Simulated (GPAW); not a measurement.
TiAs in GPAW: convergence with convergence criteria

Input of the first run (convergence criteria density=0.001 energy=0.01 eigenstates=0.0001); the others differ in this setting and in those tied to it:

run.py

```python
from ase import Atoms
from ase.dft.bandgap import bandgap
from ase.io import write
from ase.units import GPa
from gpaw import GPAW, PW

atoms = Atoms(['Ti', 'As'],
              cell=[[1.82687, -2.42817, 0.0],
                    [1.82687, 2.42817, 0.0],
                    [0.0, 0.0, 3.54223]],
              scaled_positions=[[0.0, 0.0, 0.0],
                                [0.5, 0.5, 0.5]],
              pbc=True)

calc = GPAW(mode=PW(600),
            xc='PBE',
            kpts={'size': (7, 7, 6), 'gamma': True},
            occupations={'name': 'fermi-dirac', 'width': 0.05},
            nbands=19,
            convergence={'density': 0.001, 'energy': 0.01, 'eigenstates': 0.0001},
            maxiter=100,
            txt='gpaw.txt')
atoms.calc = calc
energy = atoms.get_potential_energy()
forces = atoms.get_forces()
stress = atoms.get_stress()
calc.write('gs.gpw')
write('result.traj', atoms)
print(f'Energy: {energy:.6f} eV')
print('Forces (eV/A):')
print(forces.round(4))
print('Stress (GPa):', (stress / GPa).round(3))
print('Fermi level:', round(calc.get_fermi_level(), 4), 'eV')
print(f'Gap: {bandgap(calc)[0]:.4f} eV, direct: {bandgap(calc, direct=True)[0]:.4f} eV')
```

Potentials or basis: GPAW PAW data sets (gpaw-data 1.2.1), pw.

Run with:

```bash
$ OMP_NUM_THREADS=1 python run.py
```

The cell was built by a generator and needn't be a form met in nature.

Hardware: 1 thread of Intel(R) Xeon(R) 6975P-C (Granite Rapids), with other jobs on the host.

```
                        convergence criteria  energy less the tightest run, at zero smearing (meV/atom)  SCF cycles  CPU time (s)  peak memory (GiB)
density=0.001 energy=0.01 eigenstates=0.0001                                                       0.00           7            10               0.16
                                     default                                                       0.00           9            13               0.17
                  density=1e-05 energy=1e-05                                                       0.00          10            13               0.16
                 density=1e-05 forces=0.0001                                                       0.00          11            14               0.16
density=1e-06 energy=1e-06 eigenstates=1e-10                                                       0.00          11            14               0.16
```

Against the tightest run, the energy stays within 1 meV/atom from density=0.001 energy=0.01 eigenstates=0.0001 on. The tightest run that finished is the yardstick and may itself not be fully converged.
